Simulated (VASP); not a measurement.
**CuScO2 in VASP: a PBE single point**

Aim: gap, levels, forces and stress of CuScO2 (3R delafossite) at fixed geometry. Runs: PBE. The results are then set beside those of the unnamed code for the same cell. This is a trial cell built on a prototype, not taken from a measured structure, and it needn't be the compound's ground state.

The runs shown are made with VASP 6.6.1. PAW datasets, plane waves. Spin-unpolarised throughout. Whether this structure exists isn't addressed.

## Step 1: Starting point

The cell comes from an earlier relaxation with r2SCAN in another program, then strained, with the atoms relaxed again.

The symmetry is R-3m (No. 166, trigonal); conventional cell a = 3.216 Å, c = 17.031 Å, 12.71 Å³ an atom. Around Cu lie 2 O at 1.82 Å; around Sc lie 6 O at 2.12 Å; around O lie 1 Cu at 1.82 Å and 3 Sc at 2.12 Å.

Structure file:

```cif
data_structure
_symmetry_space_group_name_H-M 'R-3m:H'
_symmetry_Int_Tables_number 166
_cell_length_a 3.2159
_cell_length_b 3.2159
_cell_length_c 17.0306
_cell_angle_alpha 90.000
_cell_angle_beta 90.000
_cell_angle_gamma 120.000
_cell_volume 152.53
loop_
_atom_site_label
_atom_site_type_symbol
_atom_site_symmetry_multiplicity
_atom_site_Wyckoff_symbol
_atom_site_fract_x
_atom_site_fract_y
_atom_site_fract_z
_atom_site_occupancy
Cu1 Cu 3 a 0.00000 0.00000 0.00000 1
Sc1 Sc 3 b 0.66667 0.33333 0.83333 1
O1 O 6 c 0.33333 0.66667 0.77363 1
```

## Step 2: PBE

The input, INCAR:

```
ENCUT = 520.000000
SIGMA = 0.020000
EDIFF = 1.00e-07
GGA = PE
PREC = Accurate
IBRION = -1
ISIF = 2
ISMEAR = -1
NBANDS = 25
NELM = 120
NSW = 0
LASPH = .TRUE.
LCHARG = .FALSE.
LWAVE = .FALSE.
LREAL = .FALSE.
```

The input, KPOINTS:

```
KPOINTS created by Atomic Simulation Environment
0
Gamma
10 10 10
0 0 0
```

The input, KPOINTS_OPT:

```
special points
9
Reciprocal
0.0000000000 0.0000000000 0.0000000000 1
0.5000000000 0.5000000000 0.5000000000 1
0.8155052951 0.1844947049 0.5000000000 1
0.5000000000 -0.1844947049 0.1844947049 1
0.5000000000 0.0000000000 0.0000000000 1
0.3422473525 -0.3422473525 0.0000000000 1
0.6577526475 0.0000000000 0.3422473525 1
0.5000000000 0.0000000000 0.5000000000 1
0.0000000000 0.0000000000 0.5000000000 1
```

The input, POSCAR:

```
Cu Sc O
 1.0000000000000000
     1.6079294804549185    0.9283385183785823    5.6768701751138764
    -1.6079294804549185    0.9283385183785823    5.6768701751138764
     0.0000000000000000   -1.8566770367571646    5.6768701751138764
 Cu  Sc  O
   1   1   2
Cartesian
  0.0000000000000000  0.0000000000000000  0.0000000000000000
  0.0000000000000000  0.0000000000000000  8.5153052626708146
 -0.0000000000000000  0.0000000000000000  1.8215904435127541
 -0.0000000000000001 -0.0000000000000001 15.2090200818288750
```

Potentials: the recommended PBE PAW datasets, 34 valence electrons in the neutral cell.

The run is started by

```bash
$ mpirun -np 1 vasp_std
```

What does the calculation give? Wanted: for each run, gap; pressure; largest force; the unnamed code: gap; the unnamed code: pressure; the unnamed code: force.

**Answer**, as computed:

| level | gap (eV) | pressure (GPa) | largest force (eV/Å) | unnamed code: gap (eV) | unnamed code: pressure (GPa) | unnamed code: force (eV/Å) |
| --- | --- | --- | --- | --- | --- | --- |
| PBE | 2.25 | 4.55 | 0.107 | 2.23 | 3.50 | 0.096 |

Forces up to 0.11 eV/Å (PBE) show atoms off their equilibrium places at that level. The two programs agree on the gap within 0.03 eV. Datasets and cutoffs are each program's own. VASP's cell holds 34 valence electrons and the unnamed code's 42.

Cost: the PBE single point behind this (4 atoms in its input) took 7.2 min of wall time on one MPI rank of Intel Xeon Platinum 8488C. The host was shared with other jobs.
